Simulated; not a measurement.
# Structure relaxation of Zr2Se

Level of theory: DFT PBE, scalar-relativistic, plane waves, PAW. Cutoff 420 eV, Γ-centred k mesh, Gaussian smearing, no spin polarisation in the final step.

Zr2Se was placed on the anti-tetragonal zirconia structure type (P4_2/nmc, No. 137), with Se in place of Zr, Zr in place of O, at a guessed volume.

```
Zr Se
1.0
     4.43075    0.00000    0.00000
     0.00000    4.43075    0.00000
     0.00000    0.00000    6.37857
Zr Se
4 2
Direct
  0.00000 0.50000 0.20300
  0.00000 0.50000 0.70300
  0.50000 0.00000 0.29700
  0.50000 0.00000 0.79700
  0.00000 0.00000 0.00000
  0.50000 0.50000 0.50000
```

Steps on the 4×4×4 mesh (6 atoms). 5 of 5 steps are shown, and the free energy counts from the last. Trial steps that were taken back and renewals of the plane-wave basis can be among the rows.

```csv
step,ΔF (meV/atom),V (Å³/atom),P (GPa),largest force component (eV/Å)
1,120.1,20.87,7.71,1.180
2,15.1,22.38,-1.99,0.203
3,1.8,22.07,-0.81,0.077
4,0.1,21.88,0.11,0.004
5,0.0,21.88,0.11,0.004
```

The cell was then made exact in the group found at 0.06 Å. A final relaxation ran on a 12×12×12 mesh. The relaxed crystal, Fm-3m (No. 225):

```
Zr Se
1.0
     0.00000    3.20496    3.20496
     3.20496    0.00000    3.20496
     3.20496    3.20496    0.00000
Zr Se
2 1
Direct
  0.75000 0.75000 0.75000
  0.25000 0.25000 0.25000
  0.00000 0.00000 0.00000
```

```yaml
Volume_per_atom: 21.95 Å³
Density: 6.59 g/cm³
Energy_over_the_elements: -0.46 eV/atom
Gap_on_the_12×12×12_mesh: 0 eV (a metal)
```

The zero of energy is the elements' standard structures at the same level; no fitted shifts are applied.

The final run used a 12×12×12 mesh on its 3-atom cell and 0.10 eV smearing. For metals, differences of a few meV/atom aren't resolved.

Symmetry constrained the relaxation, so the result can be a saddle point.

Cost: 3 runs of about 1.1 core-minutes in all, on Intel Xeon Platinum 8375C (Ice Lake) (shared hosts).